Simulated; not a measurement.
Hf₃GeW: competing structures

These are results of DFT PBE, scalar-relativistic, plane waves, PAW, not measurements. All cells share a 420 eV cutoff and Γ-centred k meshes spaced at most about 0.3 Å⁻¹ (about 0.25 or finer for metals, 2π included). No spin polarisation.

Formation energies are uncorrected and refer to the elements' standard structures at the same level.

Temperature and zero-point effects are left out. Only the structures computed here compete, so a lower one can exist. These runs have no spin–orbit coupling, which can matter for Hf and W.

Invented guesses were relaxed alike, and ends that match in structure were merged. ΔE counts from the first row. Coordination counts Hf or W atoms around Ge (for each partner element, those within 1.25 times its shortest distance or 1.15 times the sum of covalent radii, where it is the nearest in units of that sum or under 1.3; a plus sign parts groups by distance over the sum of covalent radii; the shortest distance is added where it exceeds 1.18 times the sum of covalent radii). The ends were matched against large subsets of the Crystallography Open Database and the Materials Project, so a missing match doesn't prove that a structure is unreported.

```csv
#,reached from,type and space group,atoms,Å³/atom,coordination,ΔE (meV/atom),gap on mesh (eV),in databases
1,GaFe3As type (P-6m2),P-6m2 (No. 187),5,22.2,Ge 8,0,0.00,no match
2,"Cr3GeN type (P-42_1m), changed on relaxing",P4/mbm (No. 127),10,23.8,Ge 4+4,260,0.00,no match
3,Tb3InN type (Pm-3m),"antiperovskite, Pm-3m (No. 221)",5,23.0,Ge 6,522,0.00,no match
4,Nd3InC type (Pm-3m),"antiperovskite, Pm-3m (No. 221)",5,25.8,Ge 12 from 3.6 Å,634,0.00,no match
5,random cell,P6/mmm (No. 191),5,27.9,Ge 2+12,649,0.00,no match
```

The lowest: Space group P-6m2 (No. 187), hexagonal, a = 4.404 Å, c = 6.614 Å. Hf on a site of symmetry 3m is surrounded by 3 Ge at 2.98 Å, 3 W at 3.09 Å, 4 Hf at 3.09–3.11 Å and 1 Hf at 3.51 Å; around Hf on a site of symmetry -6m2 lie 3 W at 2.54 Å, 6 Hf at 3.09 Å and 2 Ge at 3.31 Å; around Ge lie 6 Hf at 2.98 Å and 2 Hf at 3.31 Å; W has 3 Hf at 2.54 Å and 6 Hf at 3.09 Å. Its energy over the elements is +0.36 eV/atom. It can't be a ground state, since the elements alone are lower. An observed structure of this formula, if there is one, may be missing.

Space group P-6m2 (No. 187). a = 4.404 Å, b = 4.404 Å, c = 6.614 Å, α = 90.00°, β = 90.00°, γ = 120.00°
```
atom  site  symmetry       x       y       z
  Hf    2i       3m.  0.6667  0.3333  0.2650
  Hf    1a      -6m2  0.0000  0.0000  0.0000
  Ge    1b      -6m2  0.0000  0.0000  0.5000
   W    1c      -6m2  0.3333  0.6667  0.0000
```

The second: Space group P4/mbm (No. 127), tetragonal, a = 6.887 Å, c = 5.022 Å. Hf on a site of symmetry m2m is surrounded by 2 W at 2.62 Å, 2 Ge at 2.91 Å, 1 Hf at 2.96 Å and 8 Hf at 3.63–3.70 Å; Hf on a site of symmetry 4/m is surrounded by 2 W at 2.51 Å, 4 Ge at 3.44 Å and 8 Hf at 3.63 Å; Ge has 4 Hf at 2.91 Å and 4 Hf at 3.44 Å; around W lie 6 Hf at 2.51–2.62 Å. Counting Hf or W atoms around Ge, the first has Ge 8 and the second has Ge 4+4. Cells relaxed within their symmetry can be saddle points. Some types were kept out of the candidates beforehand, so the set may lack a known form.
